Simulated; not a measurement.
**ZrP, relaxed from a wurtzite start to space group P6_3/mmc (read at 0.02 Å)**

Computed with an electronic-structure code (plane waves, PAW, 420 eV cutoff): PBEsol, scalar-relativistic, no spin polarisation, 8×8×6 k-mesh, Gaussian smearing of 0.05 eV; PAW files: the program's generated set soft_2.

```
Zr P
1.0
     4.43405    0.00000    0.00000
    -2.21702    3.84000    0.00000
     0.00000    0.00000    5.13073
Zr P
2 2
Direct
  0.66667 0.33333 0.06260
  0.33333 0.66667 0.56260
  0.66667 0.33333 0.56260
  0.33333 0.66667 0.06260
```

This is a trial structure; measured cells of the compound in the Crystallography Open Database are in space group Fm-3m (rock salt).

The run above is the reference. The same cell was run again with other input settings; several of them aren't fit for production, so the rows show the settings' effect and aren't properties of the material.

| keys changed | outcome | ΔE (meV/atom) | P (GPa) | gap on the mesh (eV) | cell moment (μB) | largest force component (eV/Å) | SCF iterations | rough core-seconds | new warnings |
| --- | --- | --- | --- | --- | --- | --- | --- | --- | --- |
| none (reference) | converged | 0.0 | 0.0 | metal | – | 0.000 | – | – | – |
| scf.occupations.width: 0.05 → 0.005 | converged | 0.2 | 0.0 | metal | – | 0.000 | 7 | 9 | – |
| scf.convergence.dr2_threshold: 1e-05 | converged | 0.0 | 0.0 | metal | – | 0.000 | 6 | 13 | force scf threshold loose; stress scf threshold loose |

ΔE is the energy with the smearing extrapolated to zero. It is left out where the change alters the Hamiltonian or the spin treatment. The varied runs start from atomic densities (corrected by the program's trained start where that serves), with the default search for lower states unless a row changes it.

Problem. What happens with these changes: hamiltonian.hubbard: {"sites": [{"species": "Zr", "l": "d", "u_eff": 6.0}], "double_counting": "amf"}?

Solution. outcome converged, P (GPa) 0.0, gap on the mesh (eV) metal, largest force component (eV/Å) 0.000, SCF iterations 8, rough core-seconds 14, new warnings filled band counts differ across k points.
